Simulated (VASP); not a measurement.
**VASP 6.6.1 run: SnS**

INCAR

```
ALGO = Normal
IBRION = -1
METAGGA = R2SCAN
NBANDS = 17
LWAVE = .FALSE.
ISIF = 2
LREAL = .FALSE.
NSW = 0
ISMEAR = 1
NELM = 69
LASPH = .TRUE.
SIGMA = 0.4
PREC = Accurate
EDIFF = 1E-7
LCHARG = .FALSE.
ENCUT = 520
```

KPOINTS

```
KPOINTS created by Atomic Simulation Environment
0
Gamma
8 8 8
0 0 0
```

POSCAR

```
Sn S
 1.0000000000000000
     0.0000000000000000    3.3583901554000000    3.3583901554000000
     3.3583901554000000    0.0000000000000000    3.3583901554000000
     3.3583901554000000    3.3583901554000000    0.0000000000000000
 Sn  S
   1   1
Cartesian
  0.0000000000000000  0.0000000000000000  0.0000000000000000
  1.6791950776999998  1.6791950776999998  1.6791950776999998
```

The recommended PBE PAW datasets give the neutral cell 20 valence electrons.

Command

```
mpirun -np 1 vasp_std
```

Task: Predict the outcome of this run.

Result: It converged. Results: gap between bands v and c on the k mesh 0.50 eV; least direct gap on the k mesh 0.99 eV; pressure -3.4 GPa. Band v is the last that the valence electrons fill when counted band by band, and c is the next.

OSZICAR

```
N       E                     dE             d eps       ncg     rms          rms(c)
DAV:   1     0.107190300725E+03    0.10719E+03   -0.96637E+03   995   0.130E+03
DAV:   2    -0.213532082053E+02   -0.12854E+03   -0.12457E+03  1043   0.329E+02
DAV:   3    -0.365607147254E+02   -0.15208E+02   -0.15038E+02  1179   0.102E+02
DAV:   4    -0.370505689514E+02   -0.48985E+00   -0.48928E+00  1247   0.200E+01
DAV:   5    -0.370663009469E+02   -0.15732E-01   -0.15731E-01  1406   0.335E+00    0.513E+00
DAV:   6    -0.327935879574E+02    0.42727E+01   -0.20376E+00  1248   0.153E+01    0.405E+00
DAV:   7    -0.328238599966E+02   -0.30272E-01   -0.25931E-01  1137   0.294E+00    0.229E+00
DAV:   8    -0.328397378943E+02   -0.15878E-01   -0.40032E-02  1067   0.211E+00    0.216E-01
DAV:   9    -0.328398444133E+02   -0.10652E-03   -0.10410E-02  1243   0.629E-01    0.183E-01
DAV:  10    -0.328402829553E+02   -0.43854E-03   -0.13067E-03  1224   0.313E-01    0.769E-02
DAV:  11    -0.328405871867E+02   -0.30423E-03   -0.73709E-04  1155   0.176E-01    0.795E-02
DAV:  12    -0.328405314597E+02    0.55727E-04   -0.17046E-04  1255   0.146E-01    0.168E-02
DAV:  13    -0.328405321230E+02   -0.66339E-06   -0.19844E-05  1368   0.431E-02    0.824E-03
DAV:  14    -0.328405319067E+02    0.21633E-06   -0.94264E-07  1272   0.115E-02    0.534E-03
DAV:  15    -0.328405317217E+02    0.18504E-06   -0.11119E-06  1215   0.126E-02    0.435E-04
DAV:  16    -0.328405317429E+02   -0.21200E-07   -0.33499E-08   538   0.157E-03
   1 F= -.32840532E+02 E0= -.32845793E+02  d E =0.157833E-01
```

Standard output (part)

```
POSCAR found type information on POSCAR SnS
 POSCAR found :  2 types and       2 ions
 LDA part: xc-table for (None), standard interpolation
 POSCAR, INCAR and KPOINTS ok, starting setup
 WAVECAR not read
 entering main loop
```

One setting is odd (smearing far too wide), but here it hardly changes the result.

On sound settings r²SCAN gives a gap of 0.50 eV on its mesh and a pressure of -3.4 GPa for the intended cell. This run's energy (σ→0) differs from it by 0 meV an atom.

Timing: the VASP run behind this (2 atoms in its input) took 59 s on one MPI rank of Intel Xeon 6975P-C. The host was shared with other jobs.
